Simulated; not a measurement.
Tubes are rolled from the relaxed BAs monolayer (P-6m2, bond 1.95 Å, gap on the mesh 0.76 eV), with B inside where it is buckled; atoms and period are relaxed, and energies count from the flat sheet.

Computed with an electronic-structure code, DFT PBE, scalar-relativistic, plane waves, PAW.

Cutoff 420 eV, Gaussian smearing of 0.05 eV, energies at zero smearing, symmetry of each start kept, no spin polarisation.

```csv
start,atoms,k mesh,excess energy (meV/atom),period (Å),mean diameter (Å),gap on the mesh (eV),highest filled level or Fermi level under vacuum (eV)
"(3,3)",12,1×1×14,108.6,3.367,5.72,1.60,5.34
"(4,0)",16,1×1×8,190.1,5.737,4.54,0.05,-
```

A dash: not computed, or not clear enough to read.

Gaps under about 0.2 eV rest on few k points and may close between them.

Timing: 3 timed runs behind this (PBE cell relaxation; inputs of 2 to 16 atoms) needed 3.5 to 59 s of wall time each, on 4 threads of Arm Neoverse V1 or Intel Xeon 6975P-C (Granite Rapids). The hosts were shared, and the program was a development build.
